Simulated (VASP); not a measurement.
# H₂O: polarisability of a molecule

H₂O, molecule in box, 3 atoms in the cell. PBE; PAW potentials O, H (PBE set).

Vacuum between images (Å): 13; Field step (eV/Å): 0.05; Starting geometry: molecule relaxed first with the same functional.

## Input

INCAR.step1:
```
SYSTEM = H2O
PREC = Accurate ; ENCUT = 600
EDIFF = 1E-8 ; ISMEAR = 0
SIGMA = 0.01 ; LREAL = .False.
LASPH = .True. ; ALGO = Normal
NELM = 120 ; LWAVE = .False.
LCHARG = .False. ; GGA = PE
ISYM = 0 ; LDIPOL = .True.
IDIPOL = 1 ; DIPOL = 0.5 0.5 0.5
EFIELD = -0.05
```

INCAR.step2, as INCAR.step1 but for:
```
- EFIELD = -0.05
+ EFIELD = 0.05
```

INCAR.step3, as INCAR.step2 but for:
```
- IDIPOL = 1
- EFIELD = 0.05
+ IDIPOL = 2
+ EFIELD = -0.05
```

INCAR.step4, as INCAR.step3 but for:
```
- EFIELD = -0.05
+ EFIELD = 0.05
```

INCAR.step5, as INCAR.step4 but for:
```
- IDIPOL = 2
- EFIELD = 0.05
+ IDIPOL = 3
+ EFIELD = -0.05
```

INCAR.step6, as INCAR.step5 but for:
```
- EFIELD = -0.05
+ EFIELD = 0.05
```

KPOINTS:
```
Automatic mesh
0
Gamma
  1 1 1
  0 0 0
```

POSCAR:
```
H2O
1.0
   14.3100000000      0.0000000000      0.0000000000
    0.0000000000     14.3100000000      0.0000000000
    0.0000000000      0.0000000000     14.3100000000
O H
1 2
Direct
    0.4727198498      0.5213928985      0.4849764735
    0.5272801502      0.5457136882      0.5172715462
    0.4828536177      0.4542863118      0.4827284538
```

Commands (each step's output is kept before the next begins):
```
cat potpaw_PBE.64/O/POTCAR potpaw_PBE.64/H/POTCAR > POTCAR
cp INCAR.step1 INCAR
mpirun -np 4 vasp_gam > vasp.out
rm WAVECAR CHG
cp INCAR.step2 INCAR
mpirun -np 4 vasp_gam > vasp.out
rm WAVECAR CHG
cp INCAR.step3 INCAR
mpirun -np 4 vasp_gam > vasp.out
rm WAVECAR CHG
cp INCAR.step4 INCAR
mpirun -np 4 vasp_gam > vasp.out
rm WAVECAR CHG
cp INCAR.step5 INCAR
mpirun -np 4 vasp_gam > vasp.out
rm WAVECAR CHG
cp INCAR.step6 INCAR
mpirun -np 4 vasp_gam > vasp.out
```

## Result

- Mean polarisability (Å³): 1.59
- Along x, y and z of the box (Å³): 1.59, 1.60, 1.58

VASP 6.6.1 took 451 s on 4 cores (AMD EPYC 7R13 (Zen 3)), a shared host.
